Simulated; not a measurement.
input.yaml

```yaml
crystal:
  lattice:
    - [2.8794772578, 0.0, 0.0]
    - [-1.4397386289, 2.4937004549, 0.0]
    - [0.0, 0.0, 9.6197498439]
  atoms:
    - { symbol: Pt, position: [1.0, 1.0, 0.0] }
    - { symbol: Pt, position: [1.0, 0.0, 0.5] }
    - { symbol: Pt, position: [0.3333333333, 0.6666666667, 0.25] }
    - { symbol: Pt, position: [0.6666666667, 0.3333333333, 0.75] }
hamiltonian:
  xc: rpbe
  pseudopotentials:
    kind: paw
    paw:
      Pt: "pseudopotentials/Pt.paw"
basis:
  ecutwfc: 420
  fft_grid_basis: typed
kpoints:
  mp_grid: { grid: [14, 14, 4], shift: [0, 0, 0] }
magnetization:
  spin_polarized: false
scf:
  occupations: { method: fermi_dirac, width: 0.1 }
  lower_state_search: "off"
output:
  stress: true
  write_density: true
  write_potential: true
  elf: true
  volumetric_format: npy
```

Terminal output

```
Engine: dft, x86_64-unknown-linux-gnu
Pseudopotentials: kind: paw
Pseudopotential: Pt, paw, valence charge 18, recommended cutoff 420 eV (normal) 
Functional definition: RPBE
  parameter kappa = 0.804
  parameter beta = 0.06672455060314922
  exchange = rpbe_x(kappa = kappa, mu = beta*pi^2/3)
  correlation = pbe_c(beta = beta)
Crystal: 4 atoms, lattice volume = 69.075 Å³
Basis set: ecut = 420 eV, 1365 PW (Γ)
Bands: 44, of which v1, the nominal top of the filled ones, is band 36 counted from 1 (35 counted from 0)
Symmetry: 24 space group operations
Space group: P63/mmc (ITA 194), of the structure as read, at distance tolerance 4.1e-5 Å
k-points: 72 of 784
Non-local potential: Pt, projectors of the file, l = 0: 3, l = 1: 2, l = 2: 2, l = 3: 1
PAW form: soft (Blöchl's): semilocal exchange-correlation on the pseudo side does not see the compensation charge
PAW frozen core: Pt, regenerated for the run's functional, and the local potential with it (the file was generated under x = pbe(κ = 0.804, μ = 0.2195149727645171), c = pbe(β = 0.06672455060314922))
PAW one-centre angular grid: Pt, 590 points (default); XC on 64 Gauss nodes
Initial density: superposition of atomic densities (neutral atoms: chi_scale 0, normalization atom), corrected by the library's trained network
Initial wavefunctions: pseudopotential atomic-orbital guess
Functional: x = rpbe, c = pbe(β = 0.06672455060314922)
SCF iter   1: F=—  HF=-50146.913383 eV  |F-HF|=—  |Δ(HF+E_count)|=         —  Δρ=5.37e-3  dr2=1.05e-2  ethr=1.77e-3  ⟨swp⟩=5.5  Hψ=10286  notcnv=0  defer=25
SCF iter   2: F=—  HF=-50146.916904 eV  |F-HF|=—  |Δ(HF+E_count)|=   3.52e-3  Δρ=2.82e-3  dr2=2.84e-3  ethr=1.46e-5  ⟨swp⟩=2.1  Hψ=5051  notcnv=0  defer=24
SCF iter   3: F=—  HF=-50146.917378 eV  |F-HF|=—  |Δ(HF+E_count)|=   4.74e-4  Δρ=3.50e-4  dr2=7.56e-5  ethr=3.94e-6  ⟨swp⟩=2.0  Hψ=4094  notcnv=0  defer=24
SCF iter   4: F=—  HF=-50146.917395 eV  |F-HF|=—  |Δ(HF+E_count)|=   1.71e-5  Δρ=7.83e-5  dr2=5.83e-6  ethr=1.05e-7  ⟨swp⟩=2.0  Hψ=4441  notcnv=0  defer=24
SCF iter   5: F=—  HF=-50146.917394 eV  |F-HF|=—  |Δ(HF+E_count)|=   3.97e-7  Δρ=2.47e-5  dr2=7.38e-7  ethr=8.09e-9  ⟨swp⟩=2.4  Hψ=5386  notcnv=0  defer=24
SCF iter   6: F=-50146.917394 eV  HF=-50146.917394 eV  |F-HF|=2.39e-9  |Δ(HF+E_count)|=   6.24e-8  Δρ=6.39e-6  dr2=2.24e-8  ethr=1.39e-10  ⟨swp⟩=9.9  Hψ=19181  notcnv=0
SCF 1 converged in 6 iterations: F = -50146.917394 eV  dr2 = 2.24e-8
SCF converged after 6 iterations
Free energy (F): -50146.917394 eV
Harris-Foulkes:  -50146.917394 eV  (|F-HF|=2.39e-9)
Internal energy: -50146.655776 eV  (E = F + TS)
E sigma→0 (E₀):  -50146.786585 eV
Entropy (-TS):   -0.261618 eV (-65.405 meV/atom)
Fermi energy:    19.572355 eV
--- Per-component energies (eV) ---
  E_band       = -744.842479
  E_kinetic    = 2537.148739
  E_local      = -6559.707529  (includes V_loc(G=0)·N_el)
  E_nonlocal   = 797.770821
  E_hartree    = 2415.773286
  E_xc         = -1042.228678
  E_vxc        = -1202.834607  (∫ρ·V_xc dr)
  E_paw        = -37869.505844  (= ΣΔE_a)
  E_vpaw       = -1148.773932  (= ΣTr[D̂ρ^β])
  E_aug_tail   = 0.000844  (compensation charges beyond the density's cutoff)
  E_ewald      = -10425.758130
  E_core_change = -0.149285  (= ΣΔE_core)
  E_smearing   = -0.261618  (= −TS)
  E_closure    = -0.000000  (closes the sum)
  Σ components = -50146.917394   (vs F -50146.917394, Δ=0.00e0)
--- Stress (GPa, compression-positive) ---
      -14.275044      -0.000000       0.000000
        0.000000     -14.275044       0.000000
        0.000000       0.000000     -13.660884
  P = ⅓ Tr σ = -14.0703 GPa (-140.703 kbar)
--- Band table (eV; the first three rows and the last of 72) ---
  k-point 0: bands = ["-78.4382", "-78.4363", "-78.4101", "-78.4082", "-32.7651", "-32.6541", "-32.6125", "-32.5702", "-32.5702", "-32.5584", "-32.5584", "-32.5417", "-32.5417", "-32.5299", "-32.5299", "-32.4995", "10.7970", "12.5569", "12.5630", "13.4779", "16.2067", "16.2497", "16.3822", "16.5139", "16.5139", "16.5576", "16.5576", "16.8079", "16.8079", "16.8913", "16.8913", "17.9803", "17.9803", "18.4765", "18.4765", "18.8264", "18.8264", "19.4555", "19.4555", "19.4710", "24.1773", "31.5187", "31.6854", "34.3260"]
  k-point 1: bands = ["-78.4379", "-78.4366", "-78.4098", "-78.4085", "-32.7554", "-32.6875", "-32.5788", "-32.5690", "-32.5690", "-32.5610", "-32.5610", "-32.5392", "-32.5392", "-32.5311", "-32.5311", "-32.5095", "10.9296", "11.8961", "13.1002", "13.4627", "16.1508", "16.3397", "16.5431", "16.5431", "16.5881", "16.5881", "16.6829", "16.7683", "16.7683", "16.8424", "16.8424", "18.0481", "18.0481", "18.3765", "18.3765", "18.8033", "18.9589", "18.9589", "19.3823", "19.3823", "25.0940", "29.3257", "33.3670", "34.4753"]
  k-point 2: bands = ["-78.4373", "-78.4373", "-78.4091", "-78.4091", "-32.7279", "-32.7279", "-32.5655", "-32.5655", "-32.5655", "-32.5655", "-32.5378", "-32.5378", "-32.5346", "-32.5346", "-32.5346", "-32.5346", "11.3131", "11.3131", "13.3761", "13.3761", "16.2370", "16.2370", "16.6063", "16.6063", "16.6063", "16.6063", "16.7510", "16.7510", "16.7510", "16.7510", "17.6211", "17.6211", "18.2048", "18.2048", "18.2048", "18.2048", "19.1911", "19.1911", "19.1911", "19.1911", "27.0457", "27.0457", "34.2837", "34.2837"]
  k-point 71: bands = ["-78.4223", "-78.4223", "-78.3961", "-78.3961", "-32.7582", "-32.7582", "-32.7390", "-32.7390", "-32.7094", "-32.7094", "-32.6881", "-32.6881", "-32.5981", "-32.5981", "-32.5625", "-32.5625", "14.8639", "14.8639", "15.1033", "15.1033", "15.4982", "15.4982", "15.8082", "15.8082", "16.4594", "16.4594", "16.4992", "16.4992", "17.5312", "17.5312", "18.1889", "18.1889", "19.1968", "19.1968", "19.4538", "19.4538", "23.7230", "23.7230", "24.0437", "24.0437", "25.5814", "25.5814", "27.5473", "27.5473"]
```

Time and hardware: the RPBE equation of state behind this (4 atoms in its input) took 2.8 s of wall time on 2 threads of Intel Xeon 6975P-C (Granite Rapids). The host was shared, so the time is rough. The program was a development build.
